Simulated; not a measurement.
CdO, CdSe, CdTe: one prototype (CsCl type), with O, Se, Te on the same site. Each was relaxed with r2SCAN, and the gaps are read on those cells (d direct, i indirect). No spin polarisation and no zero-point or thermal terms; whether a cell exists isn't addressed.

| compound | a (Å) | gap, PBE (eV) | gap, r2SCAN (eV) |
| --- | --- | --- | --- |
| CdO | 2.889 | none (overlap 1.14) | none (overlap 0.94) |
| CdSe | 3.533 | none (overlap 1.34) | none (overlap 1.21) |

(1) Fill in the row for CdTe.

## Answers

(1)
```json
{"compound": "CdTe", "a (Å)": "3.761", "gap, PBE (eV)": "none (overlap 1.60)", "gap, r2SCAN (eV)": "none (overlap 1.66)"}
```
Cd has 8 Te at 3.26 Å; Te has 8 Cd at 3.26 Å.

Spin-orbit coupling is left out.

Where bands overlap the cell is a metal at that level, and these k meshes limit energies, forces and stress.

Cost: 12 timed runs behind this (inputs of 2 atoms) took 0.87 to 12 s of wall time each (median 4.5 s), on 2 threads of Arm Neoverse V1 or Intel Xeon Platinum 8259CL (Skylake/Cascade Lake). The hosts were shared, so the times are rough. The program was a development build.
